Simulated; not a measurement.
Task: Write an input for a single-point calculation of EuGa4 with PBE+U (U_eff = 6 eV on Eu 4f) (scalar-relativistic), a cutoff of 420 eV (density cutoff 4 times that), a Γ-centred 5×5×5 mesh and Gaussian smearing of 0.05 eV, with collinear spin, starting moments 7.00, 0.00, 0.00, 0.00, 0.00 μB on the atoms in order. Forces, stress and eigenvalues are wanted, and also Löwdin populations, the open shells' occupation matrices. The structure:
```
Eu Ga
1.0
    -2.2097772642    2.2097772642    5.4146860115
     2.2097772642   -2.2097772642    5.4146860115
     2.2097772642    2.2097772642   -5.4146860115
Eu Ga
1 4
Direct
  0.0000000000 0.0000000000 0.0000000000
  0.7500000000 0.2500000000 0.5000000000
  0.2500000000 0.7500000000 0.5000000000
  0.3800000000 0.3800000000 0.0000000000
  0.6200000000 0.6200000000 0.0000000000
```

Result: 
```yaml
crystal:
  lattice:
    - [-2.2097772642, 2.2097772642, 5.4146860115]
    - [2.2097772642, -2.2097772642, 5.4146860115]
    - [2.2097772642, 2.2097772642, -5.4146860115]
  atoms:
    - { symbol: Eu, position: [0.0, 0.0, 0.0], spin: 7.0 }
    - { symbol: Ga, position: [0.75, 0.25, 0.5] }
    - { symbol: Ga, position: [0.25, 0.75, 0.5] }
    - { symbol: Ga, position: [0.38, 0.38, 0.0] }
    - { symbol: Ga, position: [0.62, 0.62, 0.0] }
basis:
  ecutwfc: 420
  ecutrho_ratio: 4
kpoints:
  mp_grid: { grid: [5, 5, 5] }
hamiltonian:
  xc: pbe
  hubbard: { sites: [{ species: Eu, l: f, u_eff: 6.0 }] }
scf:
  occupations: { method: gaussian, width: 0.05 }
output:
  forces: true
  stress: true
  eigenvalues: true
  populations: true
  hubbard: { sites: [{ species: Eu, l: f }] }
magnetization:
  spin_polarized: true
```

Launched as:
```sh
dft run input.yaml --threads 4 --pin off --max-ram 7168MiB --backend cpu --events-out ev --progress --plain --runs-dir out
```

Run as written, it has 69 valence electrons, 2115 plane waves at Γ, 16 symmetry operations and 18 irreducible k-points; it took 12 SCF iterations in all. Cost: 7.8 s on 4 threads of Arm Neoverse V2 (shared host), peak memory 0.54 GiB.

The start was a prototype's sites filled with these elements; the Crystallography Open Database holds the compound in this structure.
